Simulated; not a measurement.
A plane-wave DFT run (scalar-relativistic PAW potentials unless the input names others): input and command.

```yaml
crystal:
  lattice:
    - [4.7404519666, 0.0, 0.0]
    - [0.0, 4.7404519666, 0.0]
    - [0.0, 0.0, 4.7404519666]
  atoms:
    - { symbol: Cr, position: [0.0, 0.0, 0.0], spin: 4.71 }
    - { symbol: Te, position: [0.0, 0.5, 0.5] }
    - { symbol: Te, position: [0.5, 0.0, 0.5] }
    - { symbol: Te, position: [0.5, 0.5, 0.0] }
basis:
  ecutwfc: 420
kpoints:
  mp_grid: { grid: [10, 10, 10] }
hamiltonian:
  xc: pbe
scf:
  occupations: { method: fermi_dirac, width: 0.3 }
  n_extra_bands: 0
  max_iter: 75
output:
  forces: true
  eigenvalues: true
  stress: true
magnetization:
  spin_polarized: true
```

```bash
dft run input.yaml --threads 1 --pin off --max-ram 2560MiB --backend cpu --events-out ev --progress --plain --runs-dir out
```

**Question.** What will the program do with this input?

**Answer.** The program refuses it, because of too few bands (scf.n_extra_bands: not typed → 0). Also changed, but not at fault: scf.occupations: {"method": "gaussian", "width": 0.1} → {"method": "fermi_dirac", "width": 0.3}. With the sound run's settings it is accepted.

Abridged log:
```
Error: inconsistent input (scf.n_extra_bands): n_bands = 31 cannot host the net starting moment |Σ_I m_I| = 4.7100 μB: with N_el = 62 the majority spin channel must hold (N_el + |M|)/2 = 33.3550 electrons at no more than one per band — at least 34 bands (31 bands cap the reachable moment at 2·n_bands − N_el = 0.0000 μB); raise scf.n_extra_bands until at least 34 bands are solved (omitted, it auto-derives to 44)
```